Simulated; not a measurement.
Computed with DFT PBE, scalar-relativistic, plane waves, PAW. Settings: cutoff 420 eV, Γ-centred meshes spaced at most about 0.3 Å⁻¹, and about 0.25 Å⁻¹ or finer for metals (2π included), Gaussian smearing. Spin is collinear in cells that carry moments; the others ran without spin or lost their moments.

Temperature and zero-point effects are left out.

Two relaxed structures of NaMoH4:

1. (no moments)

```cif
data_structure
_symmetry_space_group_name_H-M 'P6/mmm'
_symmetry_Int_Tables_number 191
_cell_length_a 3.0194
_cell_length_b 3.0194
_cell_length_c 6.3606
_cell_angle_alpha 90.000
_cell_angle_beta 90.000
_cell_angle_gamma 120.000
_cell_volume 50.22
loop_
_atom_site_label
_atom_site_type_symbol
_atom_site_symmetry_multiplicity
_atom_site_Wyckoff_symbol
_atom_site_fract_x
_atom_site_fract_y
_atom_site_fract_z
_atom_site_occupancy
Na1 Na 1 a 0.00000 0.00000 0.00000 1
H1 H 4 h 0.33333 0.66667 0.33892 1
Mo1 Mo 1 b 0.00000 0.00000 0.50000 1
```

2. (parallel moments up to 1.9 μB)

```cif
data_structure
_symmetry_space_group_name_H-M 'F-43m'
_symmetry_Int_Tables_number 216
_cell_length_a 5.8624
_cell_length_b 5.8624
_cell_length_c 5.8624
_cell_angle_alpha 90.000
_cell_angle_beta 90.000
_cell_angle_gamma 90.000
_cell_volume 201.48
loop_
_atom_site_label
_atom_site_type_symbol
_atom_site_symmetry_multiplicity
_atom_site_Wyckoff_symbol
_atom_site_fract_x
_atom_site_fract_y
_atom_site_fract_z
_atom_site_occupancy
Na1 Na 4 b 0.50000 0.00000 0.00000 1
H1 H 16 e 0.38454 0.11546 0.38454 1
Mo1 Mo 4 d 0.25000 0.25000 0.75000 1
```

Question: Which is lower in energy, and by how much?

Answer: Cell 1 is lower, by 0.85 eV/atom. Cell 1 has space group P6/mmm (No. 191), 8.4 Å³/atom and no gap on its mesh; cell 2 has space group F-43m (No. 216), 8.4 Å³/atom and no gap. Counting H atoms around Mo and Na (those within 1.25 times the shortest such distance or 1.15 times the sum of covalent radii), cell 1 and cell 2 both have Na 12, Mo 12. Their magnetic states differ too. Even the lower one lies +0.31 eV/atom against the reference forms of the elements (uncorrected), so neither is stable at this level. Both come from invented guesses.

With hydrogen, zero-point motion can shift such differences by 10 meV/atom or more. Another magnetic order may lie lower. Cells relaxed within their symmetry can be saddle points.
